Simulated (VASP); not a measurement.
# Li3As (Fm-3m) in VASP: settings compared

The runs below take Li3As through single point, with PBE, HSE06, r2SCAN.

All numbers are computed with VASP 6.6.1; they aren't measurements. Logs are shortened: lines on timing, memory, paths and dates and some standing lists are left out, and cuts for length are marked.

### 1 Starting point

It takes space group Fm-3m (No. 225, cubic). Conventional cell: a = 6.108 Å, b = 6.108 Å, c = 6.108 Å, α = 90.00°, β = 90.00°, γ = 90.00°. Around Li (site symmetry -43m) lie 4 Li at 2.64 Å and 4 As at 2.64 Å. Li (site symmetry m-3m) has 8 Li at 2.64 Å as nearest neighbours. As (site symmetry m-3m) has 8 Li at 2.64 Å as nearest neighbours.

The cell was built by a generator and needn't be a form met in nature.

### 2 Single point, PBE

The input, INCAR:

```
SYSTEM = Li3As
ALGO = Normal
EDIFF = 1E-6
ENCUT = 520
GGA = PE
ISIF = 2
ISMEAR = 0
LASPH = .TRUE.
LCHARG = .TRUE.
LELF = .TRUE.
LREAL = .FALSE.
LVHAR = .TRUE.
LWAVE = .FALSE.
NBANDS = 15
NELM = 100
PREC = Accurate
SIGMA = 0.01
```

The input, KPOINTS:

```
k-points
0
G
  6 6 6
  0 0 0
```

The input, POSCAR:

```
Li3As
1.0
    0.0000000000      3.0538566282      3.0538566282
    3.0538566282      0.0000000000      3.0538566282
    3.0538566282      3.0538566282      0.0000000000
Li As
3 1
Direct
    0.2500000000      0.2500000000      0.2500000000
    0.7500000000      0.7500000000      0.7500000000
    0.5000000000      0.5000000000      0.5000000000
    0.0000000000      0.0000000000      0.0000000000
```

Potentials or basis: VASP PAW PBE potentials, release 64 (Li_sv, As).

Launch:

```bash
> cat potpaw_PBE.64/Li_sv/POTCAR potpaw_PBE.64/As/POTCAR > POTCAR
> mpirun -np 1 vasp_std > vasp.out
```

OUTCAR:

```text
SYSTEM = Li3As
   EDIFF = 1E-6
   ENCUT = 520
   GGA = PE
   ISIF = 2
   ISMEAR = 0
   LASPH = .TRUE.
   LREAL = .FALSE.
   NELM = 100
   PREC = Accurate

 ion  position               nearest neighbor table
   1  0.250  0.250  0.250-   4 2.64   4 2.64   4 2.64   4 2.64
   2  0.750  0.750  0.750-   4 2.64   4 2.64   4 2.64   4 2.64
   3  0.500  0.500  0.500-
   4  0.000  0.000  0.000-   2 2.64   2 2.64   2 2.64   1 2.64   2 2.64   1 2.64   1 2.64   1 2.64

  LATTYP: Found a face centered cubic cell.
 ALAT       =     6.1077132564

  Lattice vectors:

 A1 = (   0.0000000000,   3.0538566282,   3.0538566282)
 A2 = (   3.0538566282,   0.0000000000,   3.0538566282)
 A3 = (   3.0538566282,   3.0538566282,   0.0000000000)

Analysis of symmetry for initial positions (statically):
=====================================================================
 Subroutine PRICEL returns:
 Original cell was already a primitive cell.

 Routine SETGRP: Setting up the symmetry group for a
 face centered cubic supercell.

 Subroutine GETGRP returns: Found 48 space group operations
 (whereof 48 operations were pure point group operations)
 out of a pool of 48 trial point group operations.

The static configuration has the point symmetry O_h .

Analysis of symmetry for dynamics (positions and initial velocities):
=====================================================================
 Subroutine PRICEL returns:
 Original cell was already a primitive cell.

 Routine SETGRP: Setting up the symmetry group for a
 face centered cubic supercell.

 Subroutine GETGRP returns: Found 48 space group operations
 (whereof 48 operations were pure point group operations)
 out of a pool of 48 trial point group operations.

The dynamic configuration has the point symmetry O_h .

 Subroutine INISYM returns: Found 48 space group operations
 (whereof 48 operations are pure point group operations),
 and found     1 'primitive' translations

----------------------------------------------------------------------------------------

                                     Primitive cell

  volume of cell :      56.9608

  direct lattice vectors                    reciprocal lattice vectors
     0.000000000  3.053856628  3.053856628    -0.163727398  0.163727398  0.163727398
     3.053856628  0.000000000  3.053856628     0.163727398 -0.163727398  0.163727398
     3.053856628  3.053856628  0.000000000     0.163727398  0.163727398 -0.163727398

  length of vectors
[... 90 lines left out ...]
   EMIN   =  10.00;   EMAX   =-10.00  energy-range for DOS
   EFERMI =   0.00;   METHOD = LEGACY
   ISMEAR =     0;   SIGMA  =   0.01  broadening in eV -4-tet -1-fermi 0-gaus
   EFERMI_NEDOS =   21; number of points for ismear=-14 and -15
   IALGO  =     38    algorithm
   IMIX   =      4    mixing-type and parameters
     AMIX     =   0.40;   BMIX     =  1.00
     AMIX_MAG =   1.60;   BMIX_MAG =  1.00
  volume/ion in A,a.u.               =      14.24        96.10
  Fermi-wavevector in a.u.,A,eV,Ry     =   1.025476  1.937869 14.307903  1.051601
  Thomas-Fermi vector in A             =   2.159318
   LORBIT       =      0    0 simple, 1 ext, 2 COOP (PROOUT), +10 PAW based schemes
   GGA     = PE    functional components
   LHFCALC =     F    Hartree Fock is set to
   AEXX    =    0.0000 exact exchange contribution
   IVDW    =     0    specifies the selected vdW correction
   LEPSILON=     F    determine dielectric tensor
   LRPA    =     F    only Hartree local field effects (RPA)
 non-spin polarized calculation
 Gauss-broadening in eV      SIGMA  =   0.01
  energy-cutoff  :      520.00
  volume of cell :       56.96
 maximum number of plane-waves:      1544
   NGX = 17   NGY = 17   NGZ = 17

 number of electron      13.9999967 magnetization

 Free energy of the ion-electron system (eV)
  ---------------------------------------------------
  ext. energy  EPLUGINS =         0.00000000
  ---------------------------------------------------
  free energy    TOTEN  =       -13.18504513 eV

  energy without entropy =      -13.18504513  energy(sigma->0) =      -13.18504513

 E-fermi :   3.2076     XC(G=0):  -8.9974

 val. band max:        3.0990343391   @ k =   0.0000   0.0000   0.0000
 cond. band min:       4.2890379078   @ k =   0.5000   0.5000   0.0000
 fundamental gap:      1.1900035687
 Fermi energy:         3.2076259412

 k-point     1 :       0.0000    0.0000    0.0000
  band No.  band energies     occupation
      1     -43.5233      2.00000
      2     -42.5043      2.00000
      3     -42.4849      2.00000
      4      -7.1944      2.00000
      5       3.0990      2.00000
      6       3.0990      2.00000
      7       3.0990      2.00000
      8       5.5245      0.00000
      9       6.8168      0.00000
     10       6.8168      0.00000
     11       6.8168      0.00000
     12       9.2399      0.00000
     13       9.2400      0.00000
     14       9.2400      0.00000
[... 257 lines left out ...]
      2     -42.4969      2.00000
      3     -42.4934      2.00000
      4      -6.3655      2.00000
      5       0.0317      2.00000
      6       0.5754      2.00000
      7       0.6937      2.00000
      8       5.4750      0.00000
      9       8.2405      0.00000
     10       8.3263      0.00000
     11      10.6386      0.00000
     12      11.1460      0.00000
     13      12.0854      0.00000
     14      13.5130      0.00000
     15      14.5761      0.00000

------------------------ aborting loop because EDIFF is reached ----------------------------------------

  FORCE on cell =-STRESS in cart. coord.  units (eV):
  Direction    XX          YY          ZZ          XY          YZ          ZX
  --------------------------------------------------------------------------------------
  -------------------------------------------------------------------------------------
  Total        0.1652621      0.1652621      0.1652621     -0.0000000      0.0000000      0.0000000
  in kB        4.6484465      4.6484465      4.6484465     -0.0000000      0.0000000      0.0000000
  external PRESSURE =       4.6484465 kB  Pullay stress =       0.0000000 kB

 VOLUME and BASIS-vectors are now :
 -----------------------------------------------------------------------------
  energy-cutoff  :      520.00
  volume of cell :       56.96
      direct lattice vectors                 reciprocal lattice vectors
     0.000000000  3.053856628  3.053856628    -0.163727398  0.163727398  0.163727398
     3.053856628  0.000000000  3.053856628     0.163727398 -0.163727398  0.163727398
     3.053856628  3.053856628  0.000000000     0.163727398  0.163727398 -0.163727398

 POSITION                                       TOTAL-FORCE (eV/Angst)
 -----------------------------------------------------------------------------------
      1.52693      1.52693      1.52693         0.000000      0.000000     -0.000000
      4.58078      4.58078      4.58078        -0.000000     -0.000000      0.000000
      3.05386      3.05386      3.05386         0.000000      0.000000      0.000000
      0.00000      0.00000      0.00000         0.000000      0.000000      0.000000
 -----------------------------------------------------------------------------------
    total drift:                                0.000000     -0.000000      0.000000

  FREE ENERGIE OF THE ION-ELECTRON SYSTEM (eV)
  ---------------------------------------------------
  free  energy   TOTEN  =       -13.1850451284 eV

  energy  without entropy=      -13.1850451284  energy(sigma->0) =      -13.18504513
```

OSZICAR:

```text
N       E                     dE             d eps       ncg     rms          rms(c)
DAV:   1     0.542365748651E+02    0.54237E+02   -0.61238E+03   480   0.961E+02
DAV:   2    -0.330385639401E+01   -0.57540E+02   -0.54554E+02   585   0.213E+02
DAV:   3    -0.132109791238E+02   -0.99071E+01   -0.98131E+01   953   0.491E+01
DAV:   4    -0.133342445266E+02   -0.12327E+00   -0.12326E+00   536   0.957E+00
DAV:   5    -0.133359960610E+02   -0.17515E-02   -0.17515E-02   775   0.923E-01    0.237E+00
DAV:   6    -0.132142921232E+02    0.12170E+00   -0.85174E-02   590   0.142E+00    0.134E+00
DAV:   7    -0.131863632545E+02    0.27929E-01   -0.53657E-02   781   0.114E+00    0.396E-01
DAV:   8    -0.131850488780E+02    0.13144E-02   -0.10255E-02   676   0.546E-01    0.153E-01
DAV:   9    -0.131850981483E+02   -0.49270E-04   -0.63322E-04   717   0.133E-01    0.501E-02
DAV:  10    -0.131850385893E+02    0.59559E-04   -0.12886E-04   592   0.553E-02    0.105E-02
DAV:  11    -0.131850450916E+02   -0.65023E-05   -0.14623E-05   643   0.213E-02    0.102E-02
DAV:  12    -0.131850451284E+02   -0.36767E-07   -0.25899E-07   429   0.368E-03
   1 F= -.13185045E+02 E0= -.13185045E+02  d E =-.478337E-55
```

Wall time 6.2 s (1 thread of Intel Xeon 6975P-C (Granite Rapids), shared host); peak memory 0.17 GiB.

Results:

| Item | Value |
| --- | --- |
| Free energy | -13.1850 eV |
| Band gap on the k mesh | 1.19 eV, indirect (least direct gap 2.43 eV) |

Caveat: the cutoff is under 1.25 times the usual one of these potentials, so pressure, stress and relaxed cells hold a basis-set (Pulay) error. A hybrid or GW would open this gap; PBE tends to underestimate it.

### 3 Single point, HSE06

POSCAR is that of step 2.

The input, INCAR.step1:

```
ALGO = Normal
EDIFF = 1E-5
ENCUT = 520
GGA = PE
ISIF = 2
ISMEAR = 0
LASPH = True
LREAL = False
LWAVE = True
NBANDS = 15
NELM = 100
PREC = Accurate
SIGMA = 0.01
```

The input, INCAR.step2:

```
ALGO = Normal
EDIFF = 1E-6
ENCUT = 520
GGA = PE
HFSCREEN = 0.2079
ISIF = 2
ISMEAR = 0
ISTART = 1
LASPH = True
LCHARG = True
LELF = True
LHFCALC = True
LREAL = False
LVHAR = True
LWAVE = False
NBANDS = 15
NELM = 100
PREC = Accurate
PRECFOCK = Normal
SIGMA = 0.01
```

The input, KPOINTS:

```
k-points
0
Gamma
  4 4 4
```

Potentials or basis: VASP PAW PBE potentials, release 64 (Li_sv, As).

Launch:

```bash
> cat potpaw_PBE.64/Li_sv/POTCAR potpaw_PBE.64/As/POTCAR > POTCAR
> cp INCAR.step1 INCAR
> mpirun -np 1 vasp_std > vasp.out
> cp INCAR.step2 INCAR
> mpirun -np 1 vasp_std > vasp.out
```

Run time: 4.9 min. Hardware: 1 thread of Intel Xeon 6975P-C (Granite Rapids), shared host; peak memory 0.28 GiB.

Results (log left out):

| Item | Value |
| --- | --- |
| Free energy | -14.6233 eV |
| Band gap on the k mesh | 1.79 eV, indirect (least direct gap 3.25 eV) |

Levels at points of the mesh, in eV from the valence-band top:
| k point | band 4 | band 5 | band 6 | band 7 | band 8 | band 9 | band 10 | band 11 |
| --- | --- | --- | --- | --- | --- | --- | --- | --- |
| (0.00, 0.00, 0.00) | -11.38 | 0.00 | 0.00 | 0.00 | 3.25 | 4.45 | 4.45 | 4.45 |
| (0.50, 0.00, 0.00) | -10.67 | -4.22 | -0.68 | -0.68 | 3.51 | 3.54 | 3.54 | 8.19 |
| (0.50, 0.50, 0.00) | -10.39 | -3.66 | -2.37 | -2.37 | 1.79 | 4.86 | 8.78 | 8.78 |

Caveat: the k mesh is coarse (spacing up to 0.45 Å⁻¹), so the values aren't converged, least of all with exact exchange; the cutoff is under 1.25 times the usual one of these potentials, so pressure, stress and relaxed cells hold a basis-set (Pulay) error; the PAW data sets were made with another functional, which shifts forces and pressure a little. A k mesh can miss the band edges.

### 4 Single point, r2SCAN

POSCAR is that of step 3.

The input, INCAR.step1:

```
PREC     = Accurate       # precision mode
ENCUT    = 520            # plane-wave cutoff, eV
ISMEAR   = 0              # smearing method
SIGMA    = 0.01           # smearing width, eV
LREAL    = F              # projectors in reciprocal space
LASPH    = T              # aspherical terms in the spheres
NELM     = 100            # most SCF steps
NBANDS   = 15             # bands
GGA      = PE             # functional
ALGO     = Normal         # electronic algorithm
EDIFF    = 1E-4           # SCF threshold, eV
LWAVE    = T              # write WAVECAR
LCHARG   = F              # write CHGCAR
```

The input, INCAR.step2:

```
PREC     = Accurate       # precision mode
ENCUT    = 520            # plane-wave cutoff, eV
EDIFF    = 1E-7           # SCF threshold, eV
ISMEAR   = 0              # smearing method
SIGMA    = 0.01           # smearing width, eV
LREAL    = F              # projectors in reciprocal space
LASPH    = T              # aspherical terms in the spheres
NELM     = 100            # most SCF steps
ALGO     = Normal         # electronic algorithm
ISIF     = 2              # what is computed and relaxed
LWAVE    = F              # write WAVECAR
LCHARG   = F              # write CHGCAR
METAGGA  = R2SCAN         # meta-GGA
LMIXTAU  = T            
NBANDS   = 15             # bands
ISTART   = 1
```

The input, KPOINTS:

```
regular mesh
0
Gamma
  6 6 6
```

Launch:

```bash
> cat potpaw_PBE.64/Li_sv/POTCAR potpaw_PBE.64/As/POTCAR > POTCAR
> cp INCAR.step1 INCAR
> mpirun -np 1 vasp_std > vasp.out
> cp INCAR.step2 INCAR
> mpirun -np 1 vasp_std > vasp.out
```

It took 40 s on 1 thread of Intel Xeon 6975P-C (Granite Rapids), shared host; peak memory 0.19 GiB.

The run converged. Its results:

| Quantity | Value |
| --- | --- |
| Free energy | -25.1078 eV |
| Band gap on the k mesh | 1.71 eV, indirect (least direct gap 3.22 eV) |

Levels at points of the mesh, in eV from the valence-band top:
| k point | band 3 | band 4 | band 5 | band 6 | band 7 | band 8 | band 9 | band 10 | band 11 | band 12 |
| --- | --- | --- | --- | --- | --- | --- | --- | --- | --- | --- |
| (0.00, 0.00, 0.00) | -47.12 | -10.67 | 0.00 | 0.00 | 0.00 | 3.22 | 4.22 | 4.22 | 4.22 | 7.02 |
| (0.50, 0.00, 0.00) | -47.13 | -10.05 | -3.84 | -0.64 | -0.64 | 3.33 | 3.33 | 3.37 | 8.12 | 10.35 |
| (0.50, 0.50, 0.00) | -47.13 | -9.79 | -3.35 | -2.21 | -2.21 | 1.71 | 4.70 | 8.57 | 8.57 | 10.29 |

Caveat: the cutoff is under 1.25 times the usual one of these potentials, so pressure, stress and relaxed cells hold a basis-set (Pulay) error; the PAW data sets were made with another functional, which shifts forces and pressure a little.

### 5 Overview

| level | k mesh | exchange at q = 0 | grid for exact exchange (PRECFOCK) | screening parameter | mesh quality | gap on the mesh (eV) |
| --- | --- | --- | --- | --- | --- | --- |
| PBE | 6 × 6 × 6 | - | - | - | not flagged | 1.19 |
| HSE06 | 4 × 4 × 4 | truncated | Normal | 0.2079 1/A | coarse | 1.79 |
| r2SCAN | 6 × 6 × 6 | - | - | - | not flagged | 1.71 |

Alike in all rows: task single point; potentials or basis VASP PAW PBE potentials, release 64 (Li_sv, As); no spin polarisation; cell as given; cutoff (eV) 520; smearing gaussian 0.01 eV.

Caveats: some runs use coarse meshes; the cutoff is under 1.25 times the usual one of these potentials, so pressure, stress and relaxed cells hold a basis-set (Pulay) error; the PAW data sets were made with another functional, which shifts forces and pressure a little (some runs).

Absolute energies hang on the potentials; compare differences alone.
